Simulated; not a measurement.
# Al6Ni5Pt: a closer look at a trial structure, part 2 of 2

This session takes a relaxed cell of Al6Ni5Pt and sets out to get its elastic tensor and repeat the electronic structure at other levels of theory.

DFT PBE, scalar-relativistic, plane waves, PAW. Earlier steps stand in the parts before.

## (3) The same geometry with PBEsol

input.yaml reads:

```yaml
crystal:
  lattice:
    - [2.9201516812, 0.0, 0.0]
    - [0.0, 2.9201516812, 0.0]
    - [0.0, 0.0, 17.6712069029]
  atoms:
    - { symbol: Al, position: [0.0, 0.0, 0.5955722425] }
    - { symbol: Al, position: [0.0, 0.0, 0.7573236976] }
    - { symbol: Al, position: [0.0, 0.0, 0.919217511] }
    - { symbol: Al, position: [0.0, 0.0, 0.080782489] }
    - { symbol: Al, position: [0.0, 0.0, 0.2426763024] }
    - { symbol: Al, position: [0.0, 0.0, 0.4044277575] }
    - { symbol: Ni, position: [0.5, 0.5, 0.6762635961] }
    - { symbol: Ni, position: [0.5, 0.5, 0.8385930299] }
    - { symbol: Ni, position: [0.5, 0.5, 0.0] }
    - { symbol: Ni, position: [0.5, 0.5, 0.1614069701] }
    - { symbol: Ni, position: [0.5, 0.5, 0.3237364039] }
    - { symbol: Pt, position: [0.5, 0.5, 0.5] }
basis:
  ecutwfc: 420
kpoints:
  mp_grid: { grid: [12, 12, 4] }
  band_path:
    path:
      - [[0.0, 0.0, 0.0], [0.0, 0.5, 0.0], [0.5, 0.5, 0.0], [0.0, 0.0, 0.0], [0.0, 0.0, 0.5], [0.0, 0.5, 0.5], [0.5, 0.5, 0.5], [0.0, 0.0, 0.5]]
      - [[0.0, 0.5, 0.0], [0.0, 0.5, 0.5]]
      - [[0.5, 0.5, 0.0], [0.5, 0.5, 0.5]]
    npoints: 10
hamiltonian:
  xc: pbesol
scf:
  occupations: { method: gaussian, width: 0.1 }
  n_extra_bands: 30
output:
  forces: true
  stress: true
  eigenvalues: true
  populations: true
  dos: { projected: true, de: 0.02, nscf_kmesh: { grid: [15, 15, 5] } }
  bader: false
  write_density: true
  write_potential: true
  elf: true
  volumetric_format: npy
```

Launch:

```console
dft run input.yaml --threads 4 --pin off --max-ram 8192MiB --backend cpu --events-out ev --progress --plain --runs-dir out
```

Log:

```text
Warning: RAYON_NUM_THREADS=4 ignored (pool sized by the plan → 4); use --threads N
scf.n_extra_bands = 30 over 63 filled bands (N_el = 126.0): the run solves 93 bands
Engine: dft, x86_64-unknown-linux-gnu
Pseudopotentials: kind: paw
Pseudopotential: Al, paw, valence charge 3, recommended cutoff 420 eV (normal), Al.paw
Pseudopotential: Ni, paw, valence charge 18, recommended cutoff 420 eV (normal), Ni.paw
Pseudopotential: Pt, paw, valence charge 18, recommended cutoff 420 eV (normal), Pt.paw
Functional definition: PBEsol
  exchange = pbesol_x
  correlation = pbesol_c
Crystal: 12 atoms, lattice volume = 150.687 Å³
Basis set: ecut = 420 eV, 2887 PW (Γ), exchange–correlation on 40×40×240 points (8 copies of the dense FFT grid, shifted against one another)
Bands: 93, of which v1, the nominal top of the filled ones, is band 63 counted from 1 (62 counted from 0)
Symmetry: 16 space group operations
Space group: P4/mmm (ITA 123), of the structure as read, at distance tolerance 5.3e-5 Å
k-points: 84 of 576
Non-local potential: Al, projectors of the file, l = 0: 2, l = 1: 2, l = 2: 1
Non-local potential: Ni, projectors of the file, l = 0: 3, l = 1: 2, l = 2: 3, l = 3: 1
Non-local potential: Pt, projectors of the file, l = 0: 3, l = 1: 2, l = 2: 2, l = 3: 1
PAW form: soft (Blöchl's): semilocal exchange-correlation on the pseudo side does not see the compensation charge
PAW frozen core: Al, regenerated for the run's functional, and the local potential with it (the file was generated under x = pbe(κ = 0.804, μ = 0.2195149727645171), c = pbe(β = 0.06672455060314922))
PAW frozen core: Ni, regenerated for the run's functional, and the local potential with it (the file was generated under x = pbe(κ = 0.804, μ = 0.2195149727645171), c = pbe(β = 0.06672455060314922))
PAW frozen core: Pt, regenerated for the run's functional, and the local potential with it (the file was generated under x = pbe(κ = 0.804, μ = 0.2195149727645171), c = pbe(β = 0.06672455060314922))
PAW one-centre angular grid: Al, 110 points (default); XC on 64 Gauss nodes
PAW one-centre angular grid: Ni, 590 points (default); XC on 64 Gauss nodes
PAW one-centre angular grid: Pt, 590 points (default); XC on 64 Gauss nodes
Initial density: superposition of atomic densities (neutral atoms: chi_scale 0, normalization atom), corrected by the library's trained network
Initial wavefunctions: pseudopotential atomic-orbital guess
Functional: x = pbesol(κ = 0.804, μ = 0.12345679012345678), c = pbesol(β = 0.046)
SCF iter   1: F=—  HF=-44564.473792 eV  |F-HF|=—  |Δ(HF+E_count)|=         —  Δρ=1.52e-2  dr2=6.54e-1  ethr=1.77e-3  ⟨swp⟩=5.0  Hψ=30370  notcnv=0  defer=1096
preconditioner: auto → Kerker (q_TF=auto, 2.648 Å⁻¹)  [metal: Δε(μ)=0.006 eV  Ē_g=10.102 eV  σ=0.100 eV  W_gap=0.04  n_scr=50 (ndim 8)  ℏωp=26.7 eV  f_vac=0.000  D(μ)=5.87/eV (n_scr^D=50)]
SCF iter   2: F=—  HF=-44564.440372 eV  |F-HF|=—  |Δ(HF+E_count)|=   3.34e-2  Δρ=4.60e-3  dr2=2.77e-1  ethr=5.19e-4  ⟨swp⟩=2.0  Hψ=9511  notcnv=0  defer=1709
SCF iter   3: F=—  HF=-44564.434154 eV  |F-HF|=—  |Δ(HF+E_count)|=   6.22e-3  Δρ=1.25e-3  dr2=7.66e-2  ethr=2.20e-4  ⟨swp⟩=1.0  Hψ=5904  notcnv=0  defer=1709
SCF iter   4: F=—  HF=-44564.432297 eV  |F-HF|=—  |Δ(HF+E_count)|=   1.86e-3  Δρ=6.83e-4  dr2=7.37e-3  ethr=6.08e-5  ⟨swp⟩=1.0  Hψ=5904  notcnv=0  defer=1709
SCF iter   5: F=—  HF=-44564.431985 eV  |F-HF|=—  |Δ(HF+E_count)|=   3.13e-4  Δρ=1.17e-4  dr2=4.82e-5  ethr=5.85e-6  ⟨swp⟩=1.0  Hψ=5975  notcnv=0  defer=1709
SCF iter   6: F=—  HF=-44564.431816 eV  |F-HF|=—  |Δ(HF+E_count)|=   1.69e-4  Δρ=4.07e-5  dr2=1.62e-5  ethr=3.82e-8  ⟨swp⟩=2.1  Hψ=11637  notcnv=0  defer=1761
SCF iter   7: F=—  HF=-44564.431814 eV  |F-HF|=—  |Δ(HF+E_count)|=   1.52e-6  Δρ=1.68e-5  dr2=1.90e-6  ethr=1.28e-8  ⟨swp⟩=1.3  Hψ=6326  notcnv=0  defer=1761
SCF iter   8: F=—  HF=-44564.431814 eV  |F-HF|=—  |Δ(HF+E_count)|=   1.83e-7  Δρ=5.18e-6  dr2=1.37e-7  ethr=1.51e-9  ⟨swp⟩=2.0  Hψ=7846  notcnv=0  defer=1761
SCF iter   9: F=-44564.431814 eV  HF=-44564.431814 eV  |F-HF|=2.16e-8  |Δ(HF+E_count)|=   1.37e-8  Δρ=2.68e-6  dr2=2.03e-8  ethr=7.94e-11  ⟨swp⟩=16.1  Hψ=61488  notcnv=0
SCF 1 converged in 9 iterations: F = -44564.431814 eV  dr2 = 2.03e-8
NSCF: frozen V_eff on 93 k-points
NSCF: frozen V_eff on 108 k-points
SCF converged after 9 iterations
Free energy (F): -44564.431814 eV
Harris-Foulkes:  -44564.431814 eV  (|F-HF|=2.16e-8)
Internal energy: -44564.404330 eV  (E = F + TS)
E sigma→0 (E₀):  -44564.418072 eV
Entropy (-TS):   -0.027484 eV (-2.290 meV/atom)
Fermi energy:    14.269191 eV
--- Per-component energies (eV) ---
  E_band       = -1917.815598
  E_kinetic    = 2218.693934
  E_local      = -24783.748065  (includes V_loc(G=0)·N_el)
  E_nonlocal   = 3456.527840
  E_hartree    = 10594.283538
  E_xc         = -927.913306
  E_vxc        = -1035.588060  (∫ρ·V_xc dr)
  E_paw        = -20036.444127  (= ΣΔE_a)
  E_vpaw       = -2962.276786  (= ΣTr[D̂ρ^β])
  E_aug_tail   = 0.002534  (compensation charges beyond the density's cutoff)
  E_ewald      = -15087.194937
  E_core_change = 1.388260  (= ΣΔE_core)
  E_smearing   = -0.027484  (= −TS)
  E_closure    = -0.000000  (closes the sum)
  Σ components = -44564.431814   (vs F -44564.431814, Δ=0.00e0)
--- Forces (eV/Å), atoms counted from 1 ---
  atom   1  Al     0.00000000     0.00000000    -0.02970364
  atom   2  Al     0.00000000     0.00000000    -0.00002828
  atom   3  Al     0.00000000     0.00000000    -0.00134867
  atom   4  Al    -0.00000000     0.00000000     0.00134867
  atom   5  Al    -0.00000000     0.00000000     0.00002828
  atom   6  Al     0.00000000     0.00000000     0.02970364
  atom   7  Ni    -0.00000000     0.00000000     0.00079811
  atom   8  Ni     0.00000000     0.00000000     0.00344813
  atom   9  Ni    -0.00000000    -0.00000000     0.00000000
  atom  10  Ni    -0.00000000     0.00000000    -0.00344813
  atom  11  Ni     0.00000000     0.00000000    -0.00079811
  atom  12  Pt     0.00000000    -0.00000000     0.00000000
  max |Σ_I F_I| component: 1.08e-19 eV/Å
--- Stress (GPa, compression-positive) ---
       -5.297092      -0.000000       0.000000
       -0.000000      -5.297092       0.000000
        0.000000       0.000000      -5.182081
  P = ⅓ Tr σ = -5.2588 GPa (-52.588 kbar)
--- Band table (eV; the first three rows and the last of 84) ---
  k-point 0: bands = ["-88.7177", "-88.7177", "-88.7110", "-88.6948", "-88.6947", "-84.7518", "-49.2796", "-49.2779", "-49.2779", "-49.2779", "-49.2779", "-49.2607", "-49.2597", "-49.2563", "-49.2563", "-49.2467", "-49.2456", "-49.2456", "-49.2455", "-49.2455", "-49.2447", "-38.9784", "-38.8919", "-38.8919", "2.9841", "3.5385", "3.7048", "4.9891", "5.1060", "7.0801", "7.3092", "8.5071", "8.8236", "9.8198", "10.4054", "10.9892", "10.9892", "11.0106", "11.0824", "11.1210", "11.1959", "11.3161", "11.4439", "11.5545", "12.0777", "12.0777", "12.1784", "12.1867", "12.1867", "12.4004", "12.4004", "12.5532", "12.5532", "12.7216", "12.7293", "12.7305", "12.7305", "12.7519", "12.7886", "12.8121", "13.3905", "13.9588", "14.0421", "16.0385", "16.7306", "19.3637", "19.4290", "19.4290", "20.0530", "20.0530", "20.1615", "20.1615", "21.4150", "21.7996", "21.7996", "21.9264", "21.9264", "22.2370", "22.2864", "22.3494", "22.3790", "22.4498", "22.7024", "23.9488", "23.9488", "23.9920", "24.8932", "24.8932", "25.0370", "25.9194", "26.2680", "26.7753", "27.4934"]
  k-point 1: bands = ["-88.7177", "-88.7177", "-88.7110", "-88.6948", "-88.6947", "-84.7518", "-49.2796", "-49.2779", "-49.2779", "-49.2779", "-49.2779", "-49.2607", "-49.2597", "-49.2563", "-49.2563", "-49.2467", "-49.2456", "-49.2456", "-49.2455", "-49.2455", "-49.2447", "-38.9784", "-38.8919", "-38.8919", "2.9968", "3.4205", "3.8975", "4.6097", "5.5336", "6.6177", "7.7377", "8.5071", "8.7477", "9.6946", "10.5323", "10.9750", "10.9892", "10.9892", "11.0899", "11.1196", "11.1996", "11.3116", "11.4469", "11.5536", "12.0716", "12.0716", "12.1784", "12.2039", "12.2039", "12.3759", "12.3759", "12.5725", "12.5725", "12.7211", "12.7246", "12.7246", "12.7301", "12.7514", "12.7888", "12.8120", "13.3898", "13.8081", "14.3402", "15.5507", "17.2461", "19.0970", "19.4709", "19.4709", "19.8197", "19.8197", "20.4618", "20.4618", "21.3479", "21.3479", "21.4149", "22.2388", "22.2808", "22.3563", "22.4203", "22.4203", "22.4461", "22.6043", "22.7030", "23.5899", "23.5899", "23.8536", "25.0260", "25.2892", "25.2892", "25.9394", "26.3090", "26.7555", "26.7555"]
  k-point 2: bands = ["-88.7177", "-88.7177", "-88.7110", "-88.6948", "-88.6947", "-84.7518", "-49.2796", "-49.2779", "-49.2779", "-49.2779", "-49.2779", "-49.2607", "-49.2597", "-49.2563", "-49.2563", "-49.2467", "-49.2456", "-49.2456", "-49.2455", "-49.2455", "-49.2447", "-38.9784", "-38.8919", "-38.8919", "3.0117", "3.3519", "4.1608", "4.2853", "5.9894", "6.1343", "8.0335", "8.5071", "8.6167", "9.5991", "10.6467", "10.9284", "10.9892", "10.9892", "11.0947", "11.1183", "11.2035", "11.3070", "11.4499", "11.5526", "12.0664", "12.0664", "12.1784", "12.2234", "12.2234", "12.3508", "12.3508", "12.5901", "12.5901", "12.7178", "12.7178", "12.7207", "12.7309", "12.7509", "12.7890", "12.8120", "13.3892", "13.7501", "14.6964", "15.0670", "17.7038", "18.7436", "19.5634", "19.5634", "19.6478", "19.6478", "20.8085", "20.8085", "20.9474", "20.9474", "21.4150", "22.2409", "22.2755", "22.3631", "22.4420", "22.7035", "22.8802", "22.9645", "22.9645", "23.0457", "23.0457", "23.6542", "25.0166", "25.9487", "25.9487", "25.9562", "26.0206", "26.0206", "26.3591"]
  k-point 83: bands = ["-88.7154", "-88.7154", "-88.7087", "-88.6925", "-88.6924", "-84.7414", "-49.2956", "-49.2956", "-49.2956", "-49.2956", "-49.2762", "-49.2740", "-49.2740", "-49.2633", "-49.2633", "-49.2632", "-49.2632", "-49.2573", "-49.2564", "-49.2436", "-49.2416", "-39.0226", "-39.0226", "-38.9513", "7.0902", "8.4633", "8.4633", "9.0131", "9.2504", "9.4897", "9.8850", "9.9575", "10.1304", "10.2809", "10.2809", "10.4628", "10.4628", "10.5976", "10.5976", "11.0203", "11.0547", "11.0547", "11.2012", "11.2012", "11.6556", "11.9373", "12.2285", "12.2285", "12.5954", "12.5954", "12.9585", "13.1183", "13.2299", "13.2301", "13.2520", "13.2699", "13.2779", "13.4368", "13.7964", "13.7964", "13.9872", "13.9872", "15.5407", "15.6334", "15.6683", "15.6762", "15.6762", "15.7230", "15.7230", "16.0114", "16.0249", "16.1287", "16.5307", "16.5970", "16.6521", "16.9777", "17.1167", "17.9160", "18.7197", "19.3548", "19.3548", "19.6626", "19.6626", "20.1743", "21.0177", "21.3423", "22.2006", "22.2958", "22.2958", "22.4648", "22.9489", "22.9489", "24.3419"]
--- Löwdin populations: 12 sites ---
  site symbol       q [e]
     0     Al      3.2187
     1     Al      3.2927
     2     Al      3.3009
     3     Al      3.3009
     4     Al      3.2927
     5     Al      3.2187
     6     Ni     17.5219
     7     Ni     17.5202
     8     Ni     17.5172
     9     Ni     17.5202
    10     Ni     17.5219
    11     Pt     17.7065
  spilling = 0.008473 (of n_electrons = 126.000000)
```

It took 81 s on 4 threads of Intel Xeon at 2.50GHz (Skylake/Cascade Lake), shared host; peak memory 1.4 GiB.

By site:

```tsv
atom	Löwdin electrons
Al1	3.22
Al2	3.29
Al3	3.30
Al4	3.30
Al5	3.29
Al6	3.22
Ni7	17.52
Ni8	17.52
Ni9	17.52
Ni10	17.52
Ni11	17.52
Pt12	17.71
```

The Löwdin counts miss 1.07 of the 126 electrons, which the atomic orbitals do not span, so they are no charges.

bands.tsv at the labelled points (eV, zero at the Fermi level; the bands nearest the Fermi level):

```
point  band 59  band 60  band 61  band 62  band 63  band 64  band 65  band 66
    Γ    -1.48    -1.46    -0.88    -0.31    -0.23     1.77     2.46     5.09
    X    -1.60    -1.45    -1.04    -0.81    -0.78    -0.71    -0.70    -0.37
    M    -0.99    -0.83     0.45     0.45     0.59     0.59     1.28     1.32
    Γ    -1.48    -1.46    -0.88    -0.31    -0.23     1.77     2.46     5.09
    Z    -1.48    -1.46    -0.88    -0.52     0.43     0.80     3.44     4.47
    R    -1.57    -1.46    -0.94    -0.92    -0.75    -0.71    -0.70    -0.37
    A    -0.47    -0.47    -0.28    -0.28     1.27     1.36     1.40     1.41
    Z    -1.48    -1.46    -0.88    -0.52     0.43     0.80     3.44     4.47
    X    -1.60    -1.45    -1.04    -0.81    -0.78    -0.71    -0.70    -0.37
    R    -1.57    -1.46    -0.94    -0.92    -0.75    -0.71    -0.70    -0.37
    M    -0.99    -0.83     0.45     0.45     0.59     0.59     1.28     1.32
    A    -0.47    -0.47    -0.28    -0.28     1.27     1.36     1.40     1.41
```

Counts of states by energy window (eV from the Fermi level), total and by projection:

| from | to | total | Al 3s | Al 3p | Ni 4s | Ni 3d | Pt 5d |
| --- | --- | --- | --- | --- | --- | --- | --- |
| -8 | -7 | 3.04 | 0.93 | 1.11 | 0.26 | 0.12 | 0.49 |
| -7 | -6 | 3.38 | 1.01 | 1.14 | 0.19 | 0.32 | 0.62 |
| -6 | -5 | 5.55 | 0.88 | 1.59 | 0.24 | 0.88 | 1.83 |
| -5 | -4 | 5.95 | 0.49 | 1.81 | 0.30 | 1.66 | 1.59 |
| -4 | -3 | 12.32 | 0.36 | 2.81 | 0.19 | 6.36 | 2.40 |
| -3 | -2 | 19.92 | 0.06 | 1.76 | 0.26 | 16.09 | 1.35 |
| -2 | -1 | 16.86 | 0.05 | 0.90 | 0.13 | 15.15 | 0.28 |
| -1 | 0 | 6.84 | 0.18 | 1.35 | 0.22 | 4.46 | 0.41 |
| 0 | 1 | 3.64 | 0.26 | 1.40 | 0.11 | 1.32 | 0.25 |
| 1 | 2 | 2.56 | 0.24 | 0.90 | 0.36 | 0.54 | 0.10 |
| 2 | 3 | 4.95 | 1.20 | 1.09 | 0.80 | 0.87 | 0.12 |
| 3 | 4 | 4.83 | 1.36 | 1.51 | 0.50 | 0.61 | 0.11 |
| 4 | 5 | 4.81 | 1.07 | 1.97 | 0.46 | 0.42 | 0.08 |
| 5 | 6 | 5.47 | 0.70 | 2.70 | 0.54 | 0.35 | 0.07 |

A further 52 or so states lie below the table's range.

Density in a lattice plane of the grid's cell (edges 2.92 and 17.67 Å, at 0.500 of the third edge), which holds Ni and Pt.

Values in e/Å³, 12 rows by 6 columns:
```
 0.21  0.22  0.24  0.24  0.24  0.22
 0.21  0.48  7.36 44.72  7.36  0.48
 0.21  0.22  0.24  0.25  0.24  0.22
 0.22  0.46  6.41 37.32  6.41  0.46
 0.20  0.21  0.23  0.25  0.23  0.21
 0.32  0.99  6.84 11.44  6.84  0.99
 0.20  0.21  0.23  0.25  0.23  0.21
 0.22  0.46  6.41 37.32  6.41  0.46
 0.21  0.22  0.24  0.25  0.24  0.22
 0.21  0.48  7.36 44.72  7.36  0.48
 0.21  0.22  0.24  0.24  0.24  0.22
 0.21  0.49  8.09 50.84  8.09  0.49
```
Columns run along the first of these edges and rows up along the second, over one cell in 6 and 12 even steps from the bottom left corner. Atoms in the plane (fractional): Ni at (0.50, 0.68), Ni at (0.50, 0.84), Ni at (0.50, 0.00), Ni at (0.50, 0.16), Ni at (0.50, 0.32), Pt at (0.50, 0.50).

ELF in the same plane.

Ten even steps from '0' (0.18) to '9' (0.68):
```
530003
541014
303730
410101
653235
301410
401310
542124
323432
229992
323432
542124
401310
301410
653235
410101
303730
541014
530003
203930
```
Columns run along the first of these edges and rows up along the second, over one cell in 6 and 20 even steps from the bottom left corner. Atoms in the plane (fractional): Ni at (0.50, 0.68), Ni at (0.50, 0.84), Ni at (0.50, 0.00), Ni at (0.50, 0.16), Ni at (0.50, 0.32), Pt at (0.50, 0.50).

Both are smooth fields of the valence electrons: close to the nuclei they are not physical.

Outside the cores ELF peaks at 0.54 on the Al–Ni line, 1.0 Å from Al; 0.54 beside Al, off the lines to its neighbours, 1.1 Å from Al; 0.52 in the shell around Al, 1.0 Å from Al.

## (4) Changed: xc_grid 4, hubbard.sites [{species: Ni, l: d, u_eff: 8.0}], hubbard.double_counting amf, occupations.method methfessel_paxton, occupations.width 0.15

input.yaml reads:

```yaml
crystal:
  lattice:
    - [2.9201516812, 0.0, 0.0]
    - [0.0, 2.9201516812, 0.0]
    - [0.0, 0.0, 17.6712069029]
  atoms:
    - { symbol: Al, position: [0.0, 0.0, 0.5955722425] }
    - { symbol: Al, position: [0.0, 0.0, 0.7573236976] }
    - { symbol: Al, position: [0.0, 0.0, 0.919217511] }
    - { symbol: Al, position: [0.0, 0.0, 0.080782489] }
    - { symbol: Al, position: [0.0, 0.0, 0.2426763024] }
    - { symbol: Al, position: [0.0, 0.0, 0.4044277575] }
    - { symbol: Ni, position: [0.5, 0.5, 0.6762635961] }
    - { symbol: Ni, position: [0.5, 0.5, 0.8385930299] }
    - { symbol: Ni, position: [0.5, 0.5, 0.0] }
    - { symbol: Ni, position: [0.5, 0.5, 0.1614069701] }
    - { symbol: Ni, position: [0.5, 0.5, 0.3237364039] }
    - { symbol: Pt, position: [0.5, 0.5, 0.5] }
basis:
  ecutwfc: 420
  xc_grid: 4
kpoints:
  mp_grid: { grid: [12, 12, 4] }
hamiltonian:
  xc: pbesol
  hubbard: { sites: [{ species: Ni, l: d, u_eff: 8.0 }], double_counting: amf }
scf:
  occupations: { method: methfessel_paxton, width: 0.15 }
output:
  forces: true
  eigenvalues: true
  stress: true
```

Launch:

```console
dft run input.yaml --threads 4 --pin off --max-ram 8192MiB --backend cpu --events-out ev --progress --plain --runs-dir out
```

Log, shortened:

```text
Warning: RAYON_NUM_THREADS=4 ignored (pool sized by the plan → 4); use --threads N
Al: projections on atomic orbitals take those of the free atom [Ne] 3s2 3p1, of charge +0.00 (hamiltonian.pseudopotentials.projection_atoms); the dataset's partial waves leave at most 3.3e-8 of an orbital's norm unspanned inside its sphere
Ni: projections on atomic orbitals take those of the free atom [Ne] 3s2 3p6 3d8 4s2, of charge +0.00 (hamiltonian.pseudopotentials.projection_atoms); the dataset's partial waves leave at most 1.6e-6 of an orbital's norm unspanned inside its sphere
Pt: projections on atomic orbitals take those of the free atom [Kr 4d10 4f14] 5s2 5p6 5d9 6s1, of charge +0.00 (hamiltonian.pseudopotentials.projection_atoms); the dataset's partial waves leave at most 9.1e-5 of an orbital's norm unspanned inside its sphere
[...]
[... 1 set-up line as earlier in the session ...]
[...]
Free energy (F): -44564.425994 eV
[...]
E sigma→0 (E₀):  -44564.425724 eV
Entropy (-TS):   -0.001078 eV (-0.090 meV/atom)
Fermi energy:    14.276149 eV
[...]
DFT+U double counting: amf (around mean field; hamiltonian.hubbard.double_counting)
--- Forces (eV/Å), atoms counted from 1 ---
  atom   1  Al    -0.00000000     0.00000000    -0.03234731
  atom   2  Al     0.00000000     0.00000000    -0.01092334
  atom   3  Al     0.00000000     0.00000000    -0.01166505
  atom   4  Al    -0.00000000     0.00000000     0.01166505
  atom   5  Al    -0.00000000     0.00000000     0.01092334
  atom   6  Al     0.00000000     0.00000000     0.03234731
  atom   7  Ni    -0.00000000     0.00000000     0.01113356
  atom   8  Ni    -0.00000000     0.00000000     0.06552860
[...]
--- Stress (GPa, compression-positive) ---
       -5.289007      -0.000000       0.000000
       -0.000000      -5.289007       0.000000
        0.000000       0.000000      -5.295526
  P = ⅓ Tr σ = -5.2912 GPa (-52.912 kbar)
--- Band table (eV; the first three rows and the last of 84) ---
[...]
Occupation matrices written to <dir>
```

Run time: 59 s. Hardware: 4 threads of Intel Xeon at 2.50GHz (Skylake/Cascade Lake), shared host; peak memory 1.7 GiB.

```tsv
run	ending	energy change	pressure (GPa)	gap (eV)	force (eV/Å)	cycles	time
step 3	converged	0	-5.3	0.00	0.03	9	81 s
variant	converged	-0.6 meV/atom (σ→0) (Hubbard term changed: no physical gain or loss)	-5.3	0.00	0.07	19	59 s
```

Changing the numerical grids, Hubbard U, double counting of the Hubbard term and smearing moves the energy by -0.6 meV/atom (σ→0 values), and the largest force goes from 0.03 to 0.07 eV/Å. The U term adds an energy of its own, so the shift says nothing about which run is better.

## (5) Comparison of the levels of theory

```tsv
level	gap (eV)	pressure (GPa)	CPU time	against the first
PBE	0.00	0.0	5.1 min	× 1
PBEsol	0.00	-5.3	5.2 min	× 1
```

All at the geometry relaxed with the first.

## (6) Results

This closing draws on all 2 parts.

| quantity | value |
| --- | --- |
| C11, C12, C44 (relaxed-ion) | 192, 144, 108 GPa |
| C33, C13, C66 (relaxed-ion) | 198, 148, 108 GPa |
| B, G, E (Hill) (relaxed-ion) | 162, 59, 159 GPa |
| Poisson ratio (relaxed-ion) | 0.34 |
| Debye temperature | 414 K |
| gap (PBEsol) | none (metal) |
| states at the Fermi level (PBEsol) | 5.21 per eV per cell |

What this shows: It is stable against strain: the least eigenvalue of C is 47 GPa. B/G = 2.73 lies over 1.75, which by Pugh's rule of thumb suggests ductile behaviour; Young's modulus ranges from about 68 to 265 GPa with direction. All levels find a metal. At this fixed cell PBEsol gives -5.3 GPa, so it would relax to a smaller volume. Spin-orbit coupling is left out, which matters for the bands of Pt. The final runs have no spin polarisation, so a magnetic state may lie lower.
